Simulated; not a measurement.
## RbCaCl3 (cubic perovskite) under strain

RbCaCl3, cubic perovskite, relaxed with r2SCAN in a PAW code. It is cubic, Pm-3m (No. 221); conventional cell a = 5.368 Å, 30.94 Å³ an atom. Rb is surrounded by 12 Cl at 3.80 Å; Ca is surrounded by 6 Cl at 2.68 Å; Cl is surrounded by 2 Ca at 2.68 Å and 4 Rb at 3.80 Å.

The axes x, y and z are those of this cell:
```
CELL_PARAMETERS angstrom
5.36804 0.00000 0.00000
0.00000 5.36804 0.00000
0.00000 0.00000 5.36804
ATOMIC_POSITIONS crystal
Rb 0.00000 0.00000 0.00000
Ca 0.50000 0.50000 0.50000
Cl 0.50000 0.50000 0.00000
Cl 0.50000 0.00000 0.50000
Cl 0.00000 0.50000 0.50000
```

Unstrained: The PBE gap is indirect, 5.039 eV (R to Γ), below the direct gap of 5.303 eV at Γ. With r2SCAN the valence top lies at R and the conduction bottom at Γ, 5.743 eV higher; the smallest vertical gap, at Γ, is 6.017 eV. With HSE06 the valence top lies at R and the conduction bottom at Γ, 6.330 eV higher; the smallest vertical gap, at Γ, is 6.606 eV. Meshes: PBE 6×6×6, r2SCAN 6×6×6, HSE06 4×4×4. Strains are changes of length per length. After each strain the atoms were relaxed again with r2SCAN within the symmetry that the strain leaves, so tilts or polar shifts that break it weren't tested; points keep the names that they have in the unstrained zone. No spin polarisation. The prototype was imposed, so other structures may be more stable.

Changes of the least gap in eV (an overlap counts as a negative gap):
```tsv
strain	volume change (%)	space group	PBE	r2SCAN	HSE06	energy rise, r2SCAN (meV/atom)
isotropic +5.0 % on every length	+15.8	Pm-3m	–	–	-0.413	–
isotropic -1.5 % on every length	-4.4	Pm-3m	+0.125	+0.126	+0.131	5.8
epitaxial +5.0 % in the xy plane, free normal strain -1.35 %	+8.8	P4/mmm	–	–	-0.263	–
uniaxial -3.0 % along x	-3.0	P4/mmm	+0.068	+0.068	+0.072	6.2
```

Isotropic +5.0 % on every length. HSE06: the gap goes from 6.330 to 5.917 eV (-0.413 eV). For HSE06, dE_g/d ln V = -2.8 eV over this step.

Isotropic -1.5 % on every length. HSE06: the gap goes from 6.330 to 6.461 eV (+0.131 eV). Stress change with r2SCAN, compression positive: xx +1.37, yy +1.37, zz +1.37 GPa. For HSE06, dE_g/d ln V = -2.9 eV over this step.

Epitaxial +5.0 % in the xy plane, free normal strain -1.35 %. HSE06: the gap goes from 6.330 to 6.067 eV (-0.263 eV).

Uniaxial -3.0 % along x, other directions held. HSE06: the gap goes from 6.330 to 6.402 eV (+0.072 eV). Stress change with r2SCAN, compression positive: xx +2.23, yy +0.31, zz +0.31 GPa.

The meshes of the hybrids are coarse, so their gaps aren't converged to the digits shown.

Wall-clock times with 5 atoms in the input: PBE single point (3 runs), 4 to 7 s each; r2SCAN single point (3 runs), 10 to 18 s each; HSE06 single point (5 runs), 1.7 to 3.2 min each. They ran on 2 threads (processor not recorded). This isn't a like-for-like benchmark. The program was a development build.
